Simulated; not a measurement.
**Structure relaxation of TaI3**

Method: DFT PBE, scalar-relativistic, plane waves, PAW.

TaI3 was placed on the A15 structure type (Pm-3n, No. 223), with Ta in place of Si, I in place of Cr, at a guessed volume.

Input of the last, converged step (default PAW datasets):

```yaml
crystal:
  lattice:
    - [6.1637516709, 0.0, 0.0]
    - [0.0, 6.1637516709, 0.0]
    - [0.0, 0.0, 6.1637516709]
  atoms:
    - { symbol: Ta, position: [0.0, 0.0, 0.0] }
    - { symbol: Ta, position: [0.5, 0.5, 0.5] }
    - { symbol: I, position: [0.0, 0.5, 0.25] }
    - { symbol: I, position: [0.0, 0.5, 0.75] }
    - { symbol: I, position: [0.25, 0.0, 0.5] }
    - { symbol: I, position: [0.75, 0.0, 0.5] }
    - { symbol: I, position: [0.5, 0.75, 0.0] }
    - { symbol: I, position: [0.5, 0.25, 0.0] }
basis:
  ecutwfc: 420
kpoints:
  mp_grid: { grid: [6, 6, 6] }
hamiltonian:
  xc: pbe
scf:
  occupations: { method: gaussian, width: 0.1 }
output:
  forces: true
  stress: true
  eigenvalues: true
relax:
  adjacent_minimum: "off"
  f_tol: 0.01
  max_steps: 80
  cell: { stress_tol: 0.05 }
```

Launched as:

```bash
dft run input.yaml --threads 1 --pin off --max-ram 2560MiB --backend cpu --events-out ev --progress --plain --runs-dir out
```

Time: 61 s on 1 thread of Arm Neoverse V1, with other jobs on the host, peak memory 0.59 GiB.

The program printed at the end:

```
SCF converged after 6 iterations
Free energy (F): -64932.530467 eV
Harris-Foulkes:  -64932.530467 eV  (|F-HF|=4.37e-11)
Internal energy: -64932.463498 eV  (E = F + TS)
E sigma→0 (E₀):  -64932.496982 eV
Entropy (-TS):   -0.066969 eV (-8.371 meV/atom)
Fermi energy:    11.671270 eV
--- Per-component energies (eV) ---
  E_band       = -2302.240316
  E_kinetic    = 1857.952750
  E_local      = -11274.168039  (includes V_loc(G=0)·N_el)
  E_nonlocal   = -526.582957
  E_hartree    = 5756.999820
  E_xc         = -1200.436203
  E_vxc        = -1173.276664  (∫ρ·V_xc dr)
  E_paw        = -45676.177136  (= ΣΔE_a)
  E_vpaw       = -2700.165187  (= ΣTr[D̂ρ^β])
  E_aug_tail   = 0.000130  (compensation charges beyond the density's cutoff)
  E_ewald      = -13870.051862
  E_smearing   = -0.066969  (= −TS)
  E_closure    = 0.000000  (closes the sum)
  Σ components = -64932.530467   (vs F -64932.530467, Δ=0.00e0)
--- Forces (eV/Å), atoms counted from 1 ---
  atom   1  Ta     0.00000000     0.00000000     0.00000000
  atom   2  Ta     0.00000000     0.00000000     0.00000000
  atom   3  I      0.00000000     0.00000000     0.00000000
  atom   4  I      0.00000000     0.00000000     0.00000000
  atom   5  I      0.00000000     0.00000000     0.00000000
  atom   6  I      0.00000000     0.00000000     0.00000000
  atom   7  I      0.00000000     0.00000000     0.00000000
  atom   8  I      0.00000000     0.00000000     0.00000000
  max |Σ_I F_I| component: 6.94e-18 eV/Å
--- Stress (GPa, compression-positive) ---
       -0.043239       0.000000       0.000000
        0.000000      -0.043239       0.000000
        0.000000       0.000000      -0.043239
  P = ⅓ Tr σ = -0.0432 GPa (-0.432 kbar)
--- Relaxed structure (1 steps of the walk, 1 accepted, 1 SCFs on fresh bases) ---
  F+E_penalty+E_count = -64932.53046689 eV   max|allowed force component| = 7.011e-18 eV/Å   (the final SCF, on the basis selected at the relaxed cell)
  cell:  # Å, volume = 234.1722 Å³
    - [6.163752, 0.0, 0.0]
    - [0.0, 6.163752, 0.0]
    - [0.0, 0.0, 6.163752]
  atoms:
    - { symbol: Ta, position: [0.0, 0.0, 0.0] }
    - { symbol: Ta, position: [0.5, 0.5, 0.5] }
    - { symbol: I, position: [0.0, 0.5, 0.25] }
    - { symbol: I, position: [0.0, 0.5, 0.75] }
    - { symbol: I, position: [0.25, 0.0, 0.5] }
    - { symbol: I, position: [0.75, 0.0, 0.5] }
    - { symbol: I, position: [0.5, 0.75, 0.0] }
    - { symbol: I, position: [0.5, 0.25, 0.0] }
```

Total energies depend on the potentials used, so only differences within one code and one set of settings carry meaning.

The result has space group Pm-3n (No. 223). Around Ta lie 12 I at 3.45 Å; I is coordinated by 2 I at 3.08 Å, 4 Ta at 3.45 Å and 8 I at 3.77 Å.

Against the elements it lies at 1.18 eV/atom. Formation energies are uncorrected and refer to the elements' standard structures at the same level.

The k mesh leaves about 4 meV/atom of noise in metals. Spin–orbit coupling is left out.

Symmetry constrained the relaxation, so the result can be a saddle point.